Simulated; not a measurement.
**Fe, dhcp: geometry optimisation**

Method: DFT, revPBE, plane waves (420 eV) with PAW, scalar-relativistic. The PAW files were generated under PBE, with cores re-solved for the functional.

k-point mesh 14×14×4, Fermi-Dirac smearing 0.1 eV, no spin polarisation. Cell and atoms relax.

Starting structure:

```
CELL_PARAMETERS angstrom
2.55376 0.00000 0.00000
-1.27688 2.21162 0.00000
0.00000 0.00000 8.34057
ATOMIC_POSITIONS crystal
Fe 0.00000 0.00000 0.00000
Fe 0.00000 0.00000 0.50000
Fe 0.33333 0.66667 0.25000
Fe 0.66667 0.33333 0.75000
```

**Question.** What cell does the relaxation end in?

**Answer.** P6_3/mmc with a = 2.463 Å, c = 7.930 Å (c/a = 3.219); 10.42 Å³ per atom against 11.78 at the start (-11.5 %).

**Question.** How much energy does the relaxation gain?

**Answer.** 120.4 meV per atom.

Spin polarisation is off here; a magnetic state may lie lower.

The revPBE relaxation behind this (4 atoms in its input) needed 27 s (wall time) on 2 threads of Arm Neoverse V2. The host was shared, so the time is rough. The program was a development build.
